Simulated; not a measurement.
Theory: DFT PBE, scalar-relativistic, plane waves, PAW. Cutoff 420 eV, Γ-centred meshes of about 0.25 Å⁻¹ or finer for metals and 0.3 Å⁻¹ for insulators (2π included), Gaussian smearing. No spin polarisation.

These are static total energies at zero pressure.

Compare these two cells of In2Ga3As3, each relaxed at this level.

A.

Space group P3m1 (No. 156). a = 3.996 Å, b = 3.996 Å, c = 15.033 Å, α = 90.00°, β = 90.00°, γ = 120.00°
```tsv
atom	site	symmetry	x	y	z
In	1b	3m.	0.3333	0.6667	0.8753
In	1a	3m.	0.0000	0.0000	0.7210
Ga	1b	3m.	0.3333	0.6667	0.2575
Ga	1a	3m.	0.0000	0.0000	0.0233
Ga	1c	3m.	0.6667	0.3333	0.4799
As	1b	3m.	0.3333	0.6667	0.0906
As	1c	3m.	0.6667	0.3333	0.3139
As	1a	3m.	0.0000	0.0000	0.5375
```

B.

Space group P-4m2 (No. 115). a = 4.168 Å, b = 4.168 Å, c = 12.545 Å, α = 90.00°, β = 90.00°, γ = 90.00°
```json
{"atom": "In", "site": "2g", "symmetry": "2mm.", "x": "0.5000", "y": "0.0000", "z": "0.8706"}
{"atom": "Ga", "site": "2g", "symmetry": "2mm.", "x": "0.0000", "y": "0.5000", "z": "0.6268"}
{"atom": "Ga", "site": "1d", "symmetry": "-4m2", "x": "0.0000", "y": "0.0000", "z": "0.5000"}
{"atom": "As", "site": "2f", "symmetry": "2mm.", "x": "0.5000", "y": "0.5000", "z": "0.7388"}
{"atom": "As", "site": "1a", "symmetry": "-4m2", "x": "0.0000", "y": "0.0000", "z": "0.0000"}
```

Task: Which form is favoured at zero pressure, and by what margin per atom?

Result: A is lower, by 27 meV/atom. A has space group P3m1 (No. 156), 26.0 Å³/atom and no gap on its mesh; B has space group P-4m2 (No. 115), 27.2 Å³/atom and no gap. Counting As atoms around Ga and In (those within 1.25 times the shortest such distance or 1.15 times the sum of covalent radii; the shortest distance is added where it exceeds 1.18 times the sum of covalent radii; a slash parts the counts of unlike sites), A has In 1/1 from 3.2 Å, Ga 3/4 and B has In 4, Ga 2/8 from 4.2 Å. The denser one is the lower, and pressure would at first widen the difference. In A, around In on its first site lie 3 Ga at 3.21 Å, 1 As at 3.24 Å, 3 In at 3.27 Å and 6 In at 4.00 Å; around Ga on its first site lie 4 As at 2.46–2.51 Å; As on its first site is surrounded by 4 Ga at 2.51–2.52 Å and 1 In at 3.24 Å; 5 more sites not described. In B, In has 4 As at 2.64–2.66 Å; Ga on a site of symmetry 2mm has 2 As at 2.51 Å and 2 Ga at 2.62 Å; As on a site of symmetry 2mm is surrounded by 2 Ga at 2.51 Å and 2 In at 2.66 Å; 2 more sites not described. Both come from trial cells of a structure search, whose lowest cell (R3m, 26.1 Å³/atom) lies 63 meV/atom below the lower of the two.

The k mesh leaves some 4 meV/atom of noise in the energy of each metallic cell. With atoms moved at random, A (by 63 meV/atom) fell into a lower structure and B came back. Some candidate types were left out of the draw beforehand, so a known form may be missing.

The preference for A follows mainly from which metal holds the arsenic. A is essentially a GaAs slab with the indium gathered into a metallic layer, whereas B keeps In bonded to four As and leaves part of the gallium in Ga–Ga contacts at 2.62 Å. Ga–As bonds are stronger than In–As bonds, so giving As to Ga and leaving In as the metal is the better division, though the different layer geometries probably contribute to the 27 meV/atom as well. Both cells hold more group 13 valence electrons than As can accept; the surplus occupies metal–metal states, in keeping with the missing gaps.

The ordering does not make A the ground state. Its drop on displacement equals its distance from the R3m cell, which suggests that it relaxes to that structure or a close relative, perhaps by a shift of the layers at little change in volume. Stability against separation into bulk GaAs and indium remains untested.

Cost: 3 of the runs behind this (PBE cell relaxation; inputs of 8 atoms) needed 2.1 to 9.8 min of wall time each, on one thread of Intel Xeon 6975P-C (Granite Rapids). Launch command: `dft run input.yaml --threads 1 --pin off --max-ram 2560MiB --backend cpu --events-out ev --progress --plain --runs-dir out`. The hosts were shared, and the program was a development build.
